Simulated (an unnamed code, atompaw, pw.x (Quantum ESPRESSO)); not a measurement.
# Al (Z = 13): does the PAW (atompaw) potential hold in the solid?

aluminium (Al), PAW, made with atompaw 4.2.0.5 (PBE, scalar-relativistic). Core [Ne], reference 3s2 3p1. Waves: 3s (bound): rc 2.55 bohr; 3s channel at 0.3 Ry: rc 2.55 bohr; 3p (bound): rc 2.55 bohr; 3p channel at 0.15 Ry: rc 2.55 bohr; 3d channel at -0.05 Ry: rc 2.40 bohr; 3d channel at 2.4 Ry: rc 2.30 bohr. Local part: ultrasoft scheme with l = 3 at 1 Ry, radius 2.15 bohr. Core correction: smooth core density matched at 1.45 bohr. Augmentation charge: sinc compensation charge, radius 2.05 bohr; PAW radius 2.55 bohr; waves and projectors: custom rrkj vanderbiltortho.

Atomic tests: cutoffs needed: 6 Ry and 8 Ry (the cutoffs (Ry, on a coarse ladder) from which the occupation-weighted sum of valence levels, in a spherical-Bessel basis at the reference potential, stays within 10 and 1 mRy of its value at 400 Ry); ghost test: no extra level below or beside the all-electron valence levels (s, p, d, f tested) (spherical-Bessel basis up to 400 Ry, 20 bohr box); lowest eigenvalue of the overlap operator: 0.45 (s channel).

Crystal test: bcc Al in pw.x 7.5, no spin, 14³ k-points, Fermi–Dirac smearing 0.01 Ry, cutoffs 40/400 Ry. The lattice is a test structure that the element need not adopt, and mesh and smearing are coarse.

pw.x input:

```
&control
  calculation='scf', prefix='x', pseudo_dir='./', outdir='./tmp', tstress=.true., disk_io='low'
/
&system
  ibrav=0, nat=1, ntyp=1, ecutwfc=40, ecutrho=400, nbnd=8,
  occupations='smearing', smearing='fd', degauss=0.01
/
&electrons
  conv_thr=1e-09, mixing_beta=0.4, electron_maxstep=70
/
ATOMIC_SPECIES
Al 1.0 Al.UPF
CELL_PARAMETERS angstrom
  -1.61805716 1.61805716 1.61805716
  1.61805716 -1.61805716 1.61805716
  1.61805716 1.61805716 -1.61805716
ATOMIC_POSITIONS crystal
Al 0.0000 0.0000 0.0000
K_POINTS automatic
14 14 14 0 0 0
```

```bash
pw.x < Al.scf.in > Al.scf.out
```

**Question.** How does the run end?

**Answer.** It converges; the pressure is 0.12 GPa against 0.07 GPa from all-electron LAPW.  The log shows:

```
     kinetic-energy cutoff     =      40.0000  Ry
     charge density cutoff     =     400.0000  Ry
     scf convergence threshold =      1.0E-09
     Exchange-correlation= SLA PW PBX PBC
     number of k points=   104  Fermi-Dirac smearing, width (Ry)=  0.0100
     negative rho (up, down):  2.178E-03 0.000E+00
     iteration #  1     ecut=    40.00 Ry     beta= 0.40
     negative rho (up, down):  4.641E-03 0.000E+00
     total energy              =     -39.50614761 Ry
     estimated scf accuracy    <       0.00499628 Ry
     iteration #  2     ecut=    40.00 Ry     beta= 0.40
     negative rho (up, down):  1.035E-02 0.000E+00
     total energy              =     -39.49664329 Ry
     estimated scf accuracy    <       0.00186792 Ry
     iteration #  3     ecut=    40.00 Ry     beta= 0.40
     negative rho (up, down):  8.752E-03 0.000E+00
     total energy              =     -39.49671745 Ry
     estimated scf accuracy    <       0.00000206 Ry
     iteration #  4     ecut=    40.00 Ry     beta= 0.40
     negative rho (up, down):  9.634E-03 0.000E+00
     total energy              =     -39.49669718 Ry
     estimated scf accuracy    <       0.00000344 Ry
     iteration #  5     ecut=    40.00 Ry     beta= 0.40
     negative rho (up, down):  9.625E-03 0.000E+00
     total energy              =     -39.49669725 Ry
     estimated scf accuracy    <          4.1E-09 Ry
     iteration #  6     ecut=    40.00 Ry     beta= 0.40
     negative rho (up, down):  9.605E-03 0.000E+00
     total energy              =     -39.49669726 Ry
     estimated scf accuracy    <          6.6E-09 Ry
     iteration #  7     ecut=    40.00 Ry     beta= 0.40
     negative rho (up, down):  9.590E-03 0.000E+00
     the Fermi energy is     7.7165 ev
!    total energy              =     -39.49669726 Ry
     estimated scf accuracy    <          4.4E-10 Ry
     smearing contrib. (-TS)   =      -0.00174132 Ry
     convergence has been achieved in   7 iterations
     negative rho (up, down):  9.590E-03 0.000E+00
          total   stress  (Ry/bohr**3)                   (kbar)     P=        1.24
```

One of the runs behind this, made with atompaw, took 1.4 s on one thread of Intel Xeon 6975P-C. Command: `atompaw < Al.input > Al.log`. The machine was shared with other jobs, which can slow a run.
